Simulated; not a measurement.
Two free-standing sheets computed with an electronic-structure code: GeCl₂ (2H monolayer, relaxed with r2SCAN, a = 3.741 Å); ZrS₂ (2H monolayer, relaxed with r2SCAN, a = 3.578 Å). These are one-electron levels of isolated sheets against the vacuum level; interface dipoles and quasiparticle corrections are left out. Simulated, non-magnetic, generated structures, which need not be known phases.

```json
{"level": "PBE", "GeCl2 valence top (eV)": "-7.26", "GeCl2 conduction bottom (eV)": "-4.37", "ZrS2 valence top (eV)": "-6.84", "ZrS2 conduction bottom (eV)": "-5.87"}
{"level": "r2SCAN", "GeCl2 valence top (eV)": "-7.52", "GeCl2 conduction bottom (eV)": "-4.42", "ZrS2 valence top (eV)": "-7.16", "ZrS2 conduction bottom (eV)": "-5.89"}
{"level": "HSE06", "GeCl2 valence top (eV)": "-7.95", "GeCl2 conduction bottom (eV)": "-4.22", "ZrS2 valence top (eV)": "-7.55", "ZrS2 conduction bottom (eV)": "-5.75"}
{"level": "HSE06+SOC", "GeCl2 valence top (eV)": "-7.93", "GeCl2 conduction bottom (eV)": "-4.25", "ZrS2 valence top (eV)": "-7.54", "ZrS2 conduction bottom (eV)": "-5.75"}
{"level": "PBE0", "GeCl2 valence top (eV)": "-8.33", "GeCl2 conduction bottom (eV)": "-3.88", "ZrS2 valence top (eV)": "-7.93", "ZrS2 conduction bottom (eV)": "-5.41"}
```

**Work out the band offsets of the pair with HSE06+SOC.** Valence offset: -7.54 − (-7.93) = 0.39 eV, with ZrS₂ on top. Conduction offset: |-4.25 − (-5.75)| = 1.50 eV, with ZrS₂ lower.

**Which type of alignment is that, and where do carriers collect?** Type I: both edges of ZrS₂ lie inside the gap of GeCl₂, so electrons and holes collect in ZrS₂. All levels in the table give this type.

**What is the lattice mismatch?** (3.578 − 3.741)/3.741 = -4.4 %, so a stack forms a moiré pattern or strains both layers.

**Do the edges of ZrS₂ straddle the water redox levels at pH 0, −4.44 and −5.67 eV?** The conduction bottom, -5.75 eV, lies 1.31 eV below H⁺/H₂, and the valence top, -7.54 eV, 1.87 eV below O₂/H₂O: no.

Only the levels marked +SOC include spin-orbit coupling.

Where an edge lies off the special points, it is a point of the mesh or the k point where a search put PBE's edge or least direct gap, reused for the other functionals, whose own edges may lie a little apart; PBE's own value is read along its path and can be a few hundredths of an eV high.

The meshes of the hybrids are coarse, so their gaps aren't converged to the digits shown.

Time and hardware: 14 timed runs behind this (inputs of 3 atoms) took 6.2 to 76 s of wall time each (median 25 s), on 2 threads of AMD EPYC 7R13 (Zen 3), plus one NVIDIA H100 GPU for 10 of the runs. For example: PBE band structure (2 runs), 6.2 to 7.5 s each on 2 threads; r2SCAN single point (2 runs), 11 to 12 s each on 2 threads; r2SCAN relaxation (2 runs), 9.9 to 21 s each on one NVIDIA H100 GPU, with 2 threads; PBE0 single point (2 runs), 21 to 55 s each on one NVIDIA H100 GPU, with 2 threads; PBE relaxation (2 runs), 28 to 50 s each on one NVIDIA H100 GPU, with 2 threads; HSE06 single point (2 runs), 36 to 51 s each on one NVIDIA H100 GPU, with 2 threads. This isn't a like-for-like benchmark. The hosts were shared, and the program was a development build.
